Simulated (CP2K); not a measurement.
The system is AgAu.

```
CELL_PARAMETERS angstrom
3.05738 0.00000 0.00000
0.00000 3.05738 0.00000
0.00000 0.00000 4.29529
ATOMIC_POSITIONS crystal
Ag 0.00000 0.00000 0.00000
Au 0.50000 0.50000 0.50000
```

The cell was built by a generator and needn't be a form met in nature.

Base run:

| Property | Result |
| --- | --- |
| Program | CP2K 2026.2 |
| Functional | PBEsol |
| Potentials or basis | POTENTIAL_UZH Ag GTH-PBE-q11, Au GTH-PBE-q11; TZVP-MOLOPT-PBE-GTH basis |
| Density cutoff | 9524 eV |
| k mesh | 9 × 9 × 6 |
| Occupations | fermi-dirac, width 0.05 eV |
| Spin | no spin polarisation |

Its results: band gap on the k mesh none (metal or under the smearing width); pressure -14.2 GPa.

After a change of settings the same cell gave: band gap on the k mesh none (metal or under the smearing width); pressure -16.6 GPa. Which change was it?
A. functional from PBEsol to LDA
B. functional from PBEsol to vdW-DF-cx
C. functional from PBEsol to r2SCAN
D. functional from PBEsol to AM05

A.

LDA binds more tightly than PBEsol, so the same cell stands under less pressure.

Caveats: the potentials were made for another functional, which shifts forces and pressure; spin-orbit coupling is left out, which moves the levels of the heavy elements; the basis of atomic orbitals isn't converged, which shifts pressures, moduli and gaps.

Run times: 7 timed runs behind this (inputs of 2 atoms) took 93 s to 4.1 min of wall time each (median 1.7 min), on one thread of Arm Neoverse V1. For example: LDA band structure, 93 s; PBEsol band structure, 93 s; PBE single point, 1.7 min; AM05 single point, 1.7 min; vdW-DF-cx single point, 1.7 min; r2SCAN band structure, 4.1 min. This isn't a like-for-like benchmark. The hosts were shared with other jobs, which can slow a run.
